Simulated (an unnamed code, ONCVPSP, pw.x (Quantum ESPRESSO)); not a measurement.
# Equation-of-state test of one ONCV potential (Ga)

Ga, optimised norm-conserving Vanderbilt (ONCV), made with ONCVPSP 4.0.1 (PBE, scalar-relativistic). Core [Ar] 3d10, reference 4s1.75 4p1.25. Waves: 4s: rc 1.90 bohr, ncon 3, nbas 6, qcut 4.1 1/bohr, 2 projectors, debl 0.9 Ha; 4p: rc 1.90 bohr, ncon 5, nbas 9, qcut 5.1 1/bohr, local; d scattering state at 0.18 Ha: rc 2.10 bohr, ncon 3, nbas 6, qcut 4.7 1/bohr, 2 projectors, debl 2.1 Ha. Local part: the p channel. Core correction: Teter function, fcfact 5.25, rcfact 1.55.

Atomic tests: cutoffs needed: 6.8 Ha and 11 Ha (the cutoffs (Ha) at which the residual kinetic energy of the hardest occupied pseudo-wave falls to 1 and 0.1 mHa per electron) The cutoffs count occupied waves only; projector 2 of the d channel, the hardest unoccupied one, needs 62 Ha at the loose tolerance.; ghost test: no bound ghost flagged; GHOST(+) flagged for d at 499.9 eV; largest excitation error: -381 meV (all-electron minus pseudo) for 4s1 4p0, out of 4 test configurations.

Crystal test: bcc Ga in pw.x 7.5, no spin, 14³ k-points, Fermi–Dirac smearing 0.01 Ry, cutoffs 50/200 Ry. The reference is all-electron LAPW (unnamed code) with the same functional, mesh and smearing; V0 and B0 come from Birch–Murnaghan fits to the pressures at five volumes. Errors are pseudo minus all-electron; Δ is the rms difference of the E(V) curves that follow from these fits, minima aligned, over ±6 % about the mean V0. Mesh and smearing are coarse, so the numbers serve the comparison and aren't converged zero-temperature values; the lattice is a test structure that the element need not adopt.

All-electron: a0 = 3.373 Å (V0 = 19.18 Å³/atom), B0 = 46.6 GPa.

Problem. How far does the potential miss the all-electron equation of state?

Solution. mean pressure error (GPa): -1.02; a0 (Å): 3.349; a0 error (%): -0.71; B0 error (%): +10.6; Δ (meV/atom): 4.3. This is a poor potential for the solid.

```tsv
V (Å³/atom)	P all-electron (GPa)	P pseudo (GPa)
18.452	2.00	0.93
18.937	0.61	-0.44
19.423	-0.57	-1.60
19.909	-1.57	-2.57
20.394	-2.44	-3.40
```

Problem. At the middle volume, how do free energy and pressure move when the wave cutoff is lowered (ecutrho kept at four times it)?

Solution.

```
cutoff (Ry)  shift of F (meV/atom)  shift of P (GPa)
         22                  +11.8             -0.05
         30                   +5.1             +0.11
         40                   +2.2             +0.03
```

Input at the middle volume:

```
&control
  calculation='scf', prefix='x', pseudo_dir='./', outdir='./tmp', tstress=.true., disk_io='none'
/
&system
  ibrav=0, nat=1, ntyp=1, ecutwfc=50, ecutrho=200, nbnd=8,
  occupations='smearing', smearing='fd', degauss=0.01
/
&electrons
  conv_thr=1e-09, mixing_beta=0.4, electron_maxstep=70
/
ATOMIC_SPECIES
Ga 1.0 Ga.UPF
CELL_PARAMETERS angstrom
  -1.69337095 1.69337095 1.69337095
  1.69337095 -1.69337095 1.69337095
  1.69337095 1.69337095 -1.69337095
ATOMIC_POSITIONS crystal
Ga 0.0000 0.0000 0.0000
K_POINTS automatic
14 14 14 0 0 0
```

```bash
pw.x < Ga.scf.in > Ga.scf.out
```

Lines of the output:

```
Message from routine setup:
     using ibrav=0 with symmetry is DISCOURAGED, use correct ibrav instead
     lattice parameter (alat)  =       5.5426  a.u.
     unit-cell volume          =     131.0729 (a.u.)^3
     number of electrons       =         3.00
     number of Kohn-Sham states=            8
     kinetic-energy cutoff     =      50.0000  Ry
     charge density cutoff     =     200.0000  Ry
     scf convergence threshold =      1.0E-09
     Exchange-correlation= PBE
     number of k points=   104  Fermi-Dirac smearing, width (Ry)=  0.0100
     iteration #  1     ecut=    50.00 Ry     beta= 0.40
     total energy              =      -6.39946173 Ry
     estimated scf accuracy    <       0.00125717 Ry
     iteration #  2     ecut=    50.00 Ry     beta= 0.40
     total energy              =      -6.39932121 Ry
     estimated scf accuracy    <       0.00038756 Ry
     iteration #  3     ecut=    50.00 Ry     beta= 0.40
     total energy              =      -6.39934942 Ry
     estimated scf accuracy    <       0.00000055 Ry
     iteration #  4     ecut=    50.00 Ry     beta= 0.40
     c_bands:  1 eigenvalues not converged
     c_bands:  1 eigenvalues not converged
     total energy              =      -6.39935709 Ry
     estimated scf accuracy    <          7.9E-09 Ry
     iteration #  5     ecut=    50.00 Ry     beta= 0.40
     the Fermi energy is     5.6266 ev
!    total energy              =      -6.39935710 Ry
     estimated scf accuracy    <          7.0E-10 Ry
     smearing contrib. (-TS)   =      -0.00192691 Ry
     The total energy is F=E-TS. E is the sum of the following terms:
     one-electron contribution =       2.62407514 Ry
     hartree contribution      =       0.01986946 Ry
     xc contribution           =      -3.92371443 Ry
     ewald contribution        =      -5.11766036 Ry
     convergence has been achieved in   5 iterations
          total   stress  (Ry/bohr**3)                   (kbar)     P=      -15.97
     Message from routine punch:
     Nothing written, as per user request (disk_io='none')
```

The run at the middle volume (104 k-points, 5 iterations) took about 14 s on one core of a shared host (Intel(R) Xeon(R) Processor @ 2.60GHz, 24 threads, 31 GiB, load 13).
